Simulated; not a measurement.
**AlIr, a known structure type with other elements, at an estimated volume**

```
Ir Al
1.0
     3.02188    0.00000    0.00000
     0.00000    3.02188    0.00000
     0.00000    0.00000    3.02188
Ir Al
1 1
Direct
  0.50000 0.50000 0.50000
  0.00000 0.00000 0.00000
```

Level: PBE, no spin polarisation; 420 eV; 11×11×11 Γ-centred mesh; fermi-dirac occupations (width 0.0384 eV); the program, fixed geometry.

Q: Is it stable against the elements?

A: -0.93 eV an atom against the elements' usual phases (free molecules for gases, crystals otherwise, with no correction for O₂ or N₂), so it is bound against them; other compounds may still compete. Relaxing would lower it.

Q: What happens at the Fermi level?

A: It is a metal, with about 0.29 states/eV a cell as the mean within 0.25 eV of the Fermi level, mostly Ir d (70 %) and Al p (18 %).

Q: Is the cell too large or too small?

A: The pressure is -1.5 GPa (compression positive), so with the atoms held at these fractions the cell would first shrink.

Q: Give the Bader charges.

A: Bader charges in e: Al +2.18, Ir -2.18. In the mean Al gives up most and Ir takes most.

Origin: a known structure type with other elements, at an estimated volume, so it need not be a known compound.

Run time: the run behind this (2 atoms in its input) needed 16 s of wall time on one thread (processor not recorded). The program was a development build.
